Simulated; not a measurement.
Level of theory: DFT PBE, scalar-relativistic, plane waves, PAW. All cells share a 420 eV cutoff and Γ-centred k meshes spaced at most about 0.3 Å⁻¹ (about 0.25 or finer for metals, 2π included). No spin polarisation.

Temperature and zero-point effects are left out.

Problem. Order these relaxed structures of Ga2BAs3 by energy, lowest first, with the energy over the lowest of them.
1.

```xyz
6
Lattice="-1.9036 1.9036 8.3329 1.9036 -1.9036 8.3329 1.9036 1.9036 -8.3329" Properties=species:S:1:pos:R:3 pbc="T T T"
Ga    0.0000    0.0000   14.0055
Ga    0.0000    0.0000    2.6603
B     0.0000    0.0000    8.3329
As    0.0000    1.9036    1.1321
As    1.9036    0.0000    4.1665
As    0.0000    1.9036    7.2008
```

2.

```xyz
6
Lattice="3.0254 0.0000 0.0000 0.0000 3.0254 0.0000 0.0000 0.0000 12.2873" Properties=species:S:1:pos:R:3 pbc="T T T"
Ga    0.0000    0.0000    4.0437
Ga    0.0000    0.0000    8.2437
B     0.0000    0.0000    0.0000
As    1.5127    1.5127    1.2227
As    1.5127    1.5127    6.1437
As    1.5127    1.5127   11.0646
```

Solution. 1 (0 meV/atom), 2 (602 meV/atom). Forms: cell 1 I-4m2; cell 2 P4/mmm. Counting As atoms around B and Ga (those within 1.25 times the shortest such distance or 1.15 times the sum of covalent radii; a plus sign parts nearer from farther groups; the shortest distance is added where it is long for a bond): cell 1 has Ga 4, B 4; cell 2 has Ga 4+4 from 3.0 Å, B 8 from 2.5 Å. Cell 2 holds As–As pairs (shortest 2.45 Å); in cell 1 the shortest As–As distance is 3.52 Å. Both come from invented guesses.

Weakly bound directions are ill-defined at this level, which has no dispersion term (P4/mmm), and this can change margins and order among such cells. Cells relaxed within their symmetry can be saddle points. Some types were kept out of the candidates beforehand, so the set may lack a known form.
